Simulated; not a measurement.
Structures of SnSe3: which is lowest?

Plane-wave DFT with scalar-relativistic PAW potentials, cutoff 420 eV, Γ-centred meshes chosen by cell and gap, Gaussian smearing with energies taken to zero width. Every cell was relaxed (cell and atoms) in a run of its own, within the symmetry of its start. Functional: PBE.

Relaxed structures (starts from databases or built by putting these elements on another compound's sites):
A. Pm-3m, 4 atoms in the computed cell, a = 4.525 Å; sites (symmetry × multiplicity) Sn m-3m × 1, Se 4/mm.m × 3; start: built
B. P6/mmm, 4 atoms in the computed cell, a = 5.113 Å, c = 5.326 Å; sites (symmetry × multiplicity) Sn 6/mmm × 1, Se -6m2 × 2 + 6/mmm × 1; start: built
C. Fm-3m, 4 atoms in the computed cell, a = 7.102 Å; sites (symmetry × multiplicity) Sn m-3m × 4, Se -43m × 8 + m-3m × 4; start: built
D. P6_3/mmc, 8 atoms in the computed cell, a = 6.142 Å, c = 5.826 Å; sites (symmetry × multiplicity) Sn -6m2 × 2, Se mm2 × 6; start: built
E. I4/mmm, 4 atoms in the computed cell, a = 3.913 Å, c = 14.159 Å; sites (symmetry × multiplicity) Sn 4/mmm × 2, Se -4m2 × 4 + 4/mmm × 2; start: built

Question: Rank them by energy. Could pressure change the order?

Answer:
```csv
structure,group,E − E(lowest) (meV/atom),V (Å³/atom),gap on mesh (eV)
E,I4/mmm,0.0,27.10,0.00
C,Fm-3m,190,22.39,0.00
D,P6_3/mmc,210,23.79,0.00
A,Pm-3m,284,23.16,0.00
B,P6/mmm,317,30.15,0.00
```

E is lowest, 190 meV/atom under C. C is denser by 4.71 Å³/atom, so pressure favours it: ΔE/ΔV, with ΔE in eV and 1 eV/Å³ = 160.2 GPa, gives about 6 GPa for equal enthalpy if both cells were rigid, a rough figure since the two compress differently. Without a dispersion term the weakly bound lowest cell is too large, so ΔV and this pressure are artefacts in part: a slight pressure closes the gap between layers first. Other structures may lie lower than all of these, and vibrations aren't counted.

Cost: 5 timed runs behind this (PBE cell relaxation; inputs of 4 to 8 atoms) took 6.6 s to 2 min of wall time each (median 30 s), on one thread of AMD EPYC 9R45 (Zen 5). Launch command: `dft run input.yaml --threads 1 --pin off --max-ram 2560MiB --backend cpu --events-out ev --progress --plain --runs-dir out`. The hosts were shared with other jobs. The program was a development build.
